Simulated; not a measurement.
Level of theory: DFT PBE, scalar-relativistic, plane waves, PAW. All cells share a 420 eV cutoff and Γ-centred k meshes spaced about 0.3 Å⁻¹ or finer (0.25 for metals, 2π included). No spin polarisation in the final relaxations.

All energies are static (0 K, no zero-point motion). All come from trial cells, and lower structures may exist.

Problem. Which of these relaxed structures of Si₂Sn₅ is the lowest in energy?
A.

```
CELL_PARAMETERS angstrom
4.20637 0.00000 0.00000
0.00000 4.20637 0.00000
0.00000 0.00000 10.61503
ATOMIC_POSITIONS crystal
Si 0.00000 0.50000 0.86827
Si 0.50000 0.00000 0.86827
Sn 0.00000 0.50000 0.60702
Sn 0.50000 0.00000 0.60702
Sn 0.00000 0.50000 0.30847
Sn 0.50000 0.00000 0.30847
Sn 0.50000 0.50000 0.05133
```

B.

```
CELL_PARAMETERS angstrom
4.62049 0.00000 0.00000
0.00000 4.62049 0.00000
0.00000 0.00000 8.49214
ATOMIC_POSITIONS crystal
Si 0.00000 0.00000 0.99177
Si 0.50000 0.50000 0.56697
Sn 0.50000 0.00000 0.21844
Sn 0.00000 0.50000 0.21844
Sn 0.50000 0.00000 0.78740
Sn 0.00000 0.50000 0.78740
Sn 0.00000 0.00000 0.48872
```

C.

```
CELL_PARAMETERS angstrom
-3.99407 3.99407 2.75660
3.99407 -3.99407 2.75660
3.99407 3.99407 -2.75660
ATOMIC_POSITIONS crystal
Si 0.50000 0.00000 0.50000
Si 0.00000 0.50000 0.50000
Sn 0.70177 0.70177 0.40354
Sn 0.29823 0.29823 0.59646
Sn 0.70177 0.29823 0.00000
Sn 0.29823 0.70177 0.00000
Sn 0.00000 0.00000 0.00000
```

D.

```
CELL_PARAMETERS angstrom
3.04964 1.76071 5.58735
-3.04964 1.76071 5.58735
0.00000 -3.52142 5.58735
ATOMIC_POSITIONS crystal
Si 0.00000 0.00000 0.00000
Si 0.50000 0.50000 0.50000
Sn 0.33652 0.33652 0.33652
Sn 0.66348 0.66348 0.66348
Sn 0.00000 0.00000 0.50000
Sn 0.50000 0.00000 0.00000
Sn 0.00000 0.50000 0.00000
```

Solution. C. It has space group I4/mmm (No. 139); the next, B, with space group P4mm (No. 99), lies 20 meV/atom higher. Counting Sn atoms around Si (those within 1.25 times the shortest such distance or 1.15 times the sum of covalent radii; a plus sign parts nearer from farther groups; the shortest distance is added where it exceeds 1.18 times the sum of covalent radii; a slash parts the counts of unlike sites), the lowest has Si 4 and the next has Si 4+4 from 3.0 Å/8. Even the lowest lies +0.29 eV/atom against the elements.

Cells relaxed within their symmetry can be saddle points. Some candidate types were left out of the draw beforehand, so a known form may be missing.

Time and hardware: 8 of the runs behind this (PBE cell relaxation; inputs of 7 atoms) took 32 s to 2.9 min of wall time each (median 2.2 min), on one thread of Intel Xeon Platinum 8259CL (Skylake/Cascade Lake). Launch command: `dft run input.yaml --threads 1 --pin off --max-ram 2560MiB --backend cpu --events-out ev --progress --plain --runs-dir out`. The hosts were shared, so the times are rough. The program was a development build.
